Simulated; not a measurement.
## ThB₆: settings compared

input.yaml:

```yaml
crystal:
  lattice:
    - [4.20772582, -0.08100164, -0.04222527]
    - [-0.08100164, 4.20082699, 0.02322283]
    - [-0.04222527, 0.02322283, 4.1681151]
  atoms:
    - { symbol: B, position: [0.199593, 0.500554, 0.495165] }
    - { symbol: B, position: [0.507327, 0.199518, 0.50553] }
    - { symbol: B, position: [0.793444, 0.498899, 0.496013] }
    - { symbol: B, position: [0.491488, 0.796052, 0.493434] }
    - { symbol: B, position: [0.509988, 0.493807, 0.203535] }
    - { symbol: B, position: [0.502607, 0.491714, 0.802653] }
    - { symbol: Th, position: [0.006631, 0.004528, 0.002203] }
kpoints:
  mp_grid: { grid: [4, 4, 4], shift: [0.5, 0.0, 0.5] }
magnetization:
  spin_polarized: false
scf:
  occupations: { method: fermi_dirac }
hamiltonian:
  pseudopotentials: { kind: paw }
  xc: r2scan
basis:
  ecutwfc: 500
output:
  forces: true
  stress: true
  eigenvalues: true
  write_density: true
  write_potential: true
  elf: true
  volumetric_format: npy
```

Launch command:

```bash
dft run input.yaml --threads 1 --pin off --max-ram 2560MiB --backend cpu --events-out ev --progress --plain --runs-dir out
```

Origin of the cell: a known structure type with other elements, at an estimated volume, so it need not be a known compound.

The smearing width isn't typed, so it takes its default of 0.1 eV.

Output of this run (shortened):

```
Pseudopotentials: kind: paw
Pseudopotential: B, paw, valence charge 3, recommended cutoff 500 eV (meta_gga), B.paw
Pseudopotential: Th, paw, valence charge 12, recommended cutoff 500 eV (meta_gga), Th.paw
Functional definition: r2SCAN
  exchange = r2scan_x(k0 = k0, k1 = k1, a1 = a1)
  correlation = r2scan_c
Crystal: 7 atoms, lattice volume = 73.638 Å³
Basis set: ecut = 500 eV, 1875 PW (Γ), exchange–correlation on 128×128×128 points (64 copies of the dense FFT grid, shifted against one another)
Bands: 22, of which v1, the nominal top of the filled ones, is band 15 counted from 1 (14 counted from 0)
Symmetry: 1 space group operations
Space group: P1 (ITA 1), of the structure as read, at distance tolerance 4.2e-5 Å
[… 7 lines left out …]
Initial density: superposition of atomic densities (neutral atoms: chi_scale 0, normalization atom), corrected by the library's trained network
Functional: x = r2scan, c = r2scan; τ floored in thin density (d = 2e-4 eV/Å³)
SCF iter   1: F=—  HF=-14187.154815 eV  Δρ=8.44e-3  dr2=9.77e-2  dr2_τ=8.75e-1
SCF iter   2: F=—  HF=-14187.267755 eV  Δρ=3.99e-3  dr2=8.85e-3  dr2_τ=1.45e-3
SCF iter   3: F=—  HF=-14187.268997 eV  Δρ=1.59e-3  dr2=9.45e-4  dr2_τ=4.28e-5
SCF iter   4: F=—  HF=-14187.269532 eV  Δρ=2.70e-4  dr2=4.01e-5  dr2_τ=8.54e-7
SCF iter   5: F=—  HF=-14187.269553 eV  Δρ=4.37e-5  dr2=8.16e-7  dr2_τ=9.78e-8
SCF iter   6: F=-14187.269554 eV  HF=-14187.269554 eV  Δρ=1.28e-5  dr2=7.38e-8  dr2_τ=1.89e-9
SCF 1 converged in 6 iterations: F = -14187.269554 eV  dr2 = 7.38e-8
SCF converged after 6 iterations
Free energy (F): -14187.269554 eV
Harris-Foulkes:  -14187.269554 eV  (|F-HF|=4.36e-8)
Internal energy: -14187.216194 eV  (E = F + TS)
E sigma→0 (E₀):  -14187.242874 eV
Entropy (-TS):   -0.053360 eV (-7.623 meV/atom)
Fermi energy:    13.716040 eV
--- Per-component energies (eV) ---
  E_band       = 52.013653
  E_kinetic    = 521.656907
  E_local      = -431.930337  (includes V_loc(G=0)·N_el)
  E_nonlocal   = 225.788409
  E_hartree    = 109.947863
  E_xc         = -561.302226
  E_vxc        = -442.824885  (∫ρ·V_xc dr)
  E_paw        = -12557.639048  (= ΣΔE_a)
  E_vpaw       = -61.984241  (= ΣTr[D̂ρ^β])
  E_aug_tail   = -0.000010  (compensation charges beyond the density's cutoff)
  E_vtau       = 21.411309  (kinetic-family band-sum trace: ∫τ·v_τ [+ j·A + Jᵃ·Aᵃ] dr)
  E_ewald      = -1493.774900
  E_core_change = 0.037147  (= ΣΔE_core)
  E_smearing   = -0.053360  (= −TS)
  Σ components = -14187.269554   (vs F -14187.269554, Δ=0.00e0)
--- Forces (eV/Å), atoms counted from 1 ---
  atom   1  B     -0.640130    -0.449317     0.138019
  atom   2  B     -0.800291    -1.279548    -0.090535
  atom   3  B      1.675850     0.391864     0.623552
  atom   4  B      0.716360     1.002917     0.350135
  atom   5  B     -0.871418     0.273319    -1.062242
  atom   6  B      0.034273     0.212535     0.126861
  atom   7  Th    -0.114631    -0.151775    -0.085780
  max |Σ_I F_I| component: 1.43e-5 eV/Å
--- Stress (GPa, compression-positive) ---
       -9.988511       5.760188       2.977417
        5.760188     -10.970110      -0.109227
        2.977417      -0.109227      -6.840785
  P = ⅓ Tr σ = -9.2665 GPa (-92.665 kbar)
```

The same input was run again with these changes:

1. `scf.mixing.algorithm` default → broyden; `scf.mixing.beta` default → 0.5; `hamiltonian.dispersion` default → d4
2. `accuracy` default → medium; `crystal.symmetry` default → { detect: false }
3. `scf.convergence.dr2_threshold` default → 1.0e-11
4. `hamiltonian.dispersion` default → d4; `hamiltonian.hubbard` default → { sites: [{ species: Th, l: f, u_eff: 8.0 }], double_counting: fll }

```
 run        end  SCF iterations  P (GPa)  max force component (eV/Å)  moment (μB)  ΔE(σ→0) (meV/atom)
base  converged               6    -9.27                       1.676            –                   0
   1  converged               8   -10.81                       1.678            –                   –
   2  converged               6    -9.27                       1.676            –                0.00
   3  converged              10    -9.27                       1.676            –                0.00
   4  converged               8    -6.55                       1.523            –                   –
```

Energies are compared only where functional, datasets, charge and starting cell are the same.

Caveats of the base run: no spin-orbit coupling, though heavy elements are present; the k mesh is coarse if the cell is a metal.

Time of the base run: 16 s on 1 thread of Arm Neoverse V2, with other jobs on the host, peak memory 0.44 GiB, from the program's own first density.
